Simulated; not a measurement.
Structure: B4AsN3, ordered on the zincblende lattice (P-4m2) with 8 atoms a cell, at its r2SCAN minimum. The symmetry is P-4m2 (No. 115, tetragonal); a = 2.768 Å, c = 7.878 Å in the conventional setting, 7.55 Å³ an atom. Around N lie 4 B at 1.63 Å; around B lie 4 N at 1.63 Å; around B lie 2 N at 1.63 Å and 2 As at 1.93 Å; around As lie 4 B at 1.93 Å and 4 As at 2.77 Å.

```cif
data_structure
_symmetry_space_group_name_H-M 'P-4m2'
_symmetry_Int_Tables_number 115
_cell_length_a 2.7683
_cell_length_b 2.7683
_cell_length_c 7.8777
_cell_angle_alpha 90.000
_cell_angle_beta 90.000
_cell_angle_gamma 90.000
_cell_volume 60.37
loop_
_atom_site_label
_atom_site_type_symbol
_atom_site_symmetry_multiplicity
_atom_site_Wyckoff_symbol
_atom_site_fract_x
_atom_site_fract_y
_atom_site_fract_z
_atom_site_occupancy
N1 N 2 e 0.00000 0.00000 0.21973 1
B1 B 2 g 0.00000 0.50000 0.11016 1
N2 N 1 b 0.50000 0.50000 0.00000 1
B2 B 2 g 0.00000 0.50000 0.67162 1
As1 As 1 c 0.50000 0.50000 0.50000 1
```

4 runs of the program on this cell differ in the functional (and in the settings that go with it). Levels are in eV from each run's valence top; v1 is the last filled band, c1 the first empty one.

Run A, mean stress 0.0 GPa (compression positive):
```
point     v2     v1    c1    c2
    Γ  -0.41  -0.41  0.47  1.94
    X  -4.70   0.00  2.11  3.61
    M  -7.52  -6.43  0.70  0.75
    Z  -0.65  -0.65  0.62  1.57
```

Run B, mean stress -3.1 GPa (compression positive):
```
point     v2     v1    c1    c2
    Γ  -0.42  -0.42  1.76  3.26
    X  -4.92   0.00  3.53  5.09
    M  -7.85  -6.65  1.89  2.04
    Z  -0.65  -0.65  1.91  2.91
```

Run C, mean stress -3.2 GPa (compression positive):
```
point     v2     v1    c1    c2
    Γ  -0.43  -0.43  1.02  2.53
    X  -4.91   0.00  2.79  4.34
    M  -7.82  -6.63  1.16  1.31
    Z  -0.66  -0.66  1.18  2.17
```

Run D, mean stress +3.4 GPa (compression positive):
```
point     v2     v1    c1    c2
    Γ  -0.39  -0.39  0.21  1.63
    X  -4.46   0.00  1.90  3.32
    M  -7.16  -6.08  0.44  0.47
    Z  -0.62  -0.62  0.33  1.31
```

Task: Match the runs to PBE, r2SCAN, HSE06, PBE0.

Result: A is r2SCAN, B is PBE0, C is HSE06, D is PBE. In order of the gap: PBE 0.21, r2SCAN 0.47, HSE06 1.02, PBE0 1.76 eV. The stress vanishes for r2SCAN, which relaxed the cell.

Values at 0 K without nuclear motion; spin polarisation is off, and the phase may be a hypothetical one.

The runs are scalar-relativistic, without spin-orbit coupling.

The program warns that its thresholds are loose for a hybrid's stress.

The meshes of the hybrids are coarse, so their gaps aren't converged to the digits shown.

Wall times with 8 atoms in the input: PBE band structure, 5.7 s; r2SCAN single point, 8.4 s; r2SCAN relaxation, 21 s; PBE relaxation, 22 s; HSE06 single point, 40 s; PBE0 single point, 41 s. They ran on 4 threads of Arm Neoverse V1. Launch command: `dft run input.yaml --threads 4 --pin off --max-ram 6451MiB --backend cpu --events-out ev --progress --plain --runs-dir out`. The times give a sense of scale, and aren't a controlled comparison. The hosts were shared, and the program was a development build.
